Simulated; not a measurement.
**Relaxing niobium (fcc)**

Computed with DFT, revPBE, plane waves (420 eV) with PAW, scalar-relativistic. (PAW data from PBE, frozen cores regenerated.)

k-point mesh 13×13×13, Fermi-Dirac smearing 0.1 eV, no spin polarisation. Cell and atoms relax.

Starting structure:

```yaml
crystal:
  lattice:
    - [0.0, 2.0791217165, 2.0791217165]
    - [2.0791217165, 0.0, 2.0791217165]
    - [2.0791217165, 2.0791217165, 0.0]
  atoms:
    - { symbol: Nb, position: [0.0, 0.0, 0.0] }
hamiltonian:
  xc: revpbe
  pseudopotentials:
    kind: paw
    paw:
      Nb: "pseudopotentials/Nb.paw"
basis:
  ecutwfc: 420
  fft_grid_basis: typed
kpoints:
  mp_grid: { grid: [13, 13, 13], shift: [0, 0, 0] }
magnetization:
  spin_polarized: false
scf:
  occupations: { method: fermi_dirac, width: 0.1 }
relax:
  max_steps: 60
  f_tol: 0.01
  cell: {}
```

**Question.** The pressure at the start is 10.1 GPa. By how much does the volume change?

**Answer.** From 17.98 to 19.03 Å³ per atom, 5.9 %. The final cell has a = 4.238 Å.

**Question.** How much energy does the relaxation gain?

**Answer.** 31.7 meV per atom.

Path of the relaxation (the plane waves are chosen anew near the end, which can shift the energy a little):

| step | E − E(final) (meV/atom) | V (Å³/atom) | P (GPa) | max force (eV/Å) |
| --- | --- | --- | --- | --- |
| 0 | 31.67 | 17.975 | 10.06 | 0.000 |
| 1 | 0.71 | 19.159 | -1.07 | 0.000 |
| 2 | 0.25 | 19.034 | -0.04 | 0.000 |
| 3 | 0.00 | 19.034 | -0.04 | 0.000 |

Timing: the revPBE relaxation behind this took 3 s of wall time on 2 threads of Arm Neoverse V2. The host was shared, so the time is rough. The program was a development build.
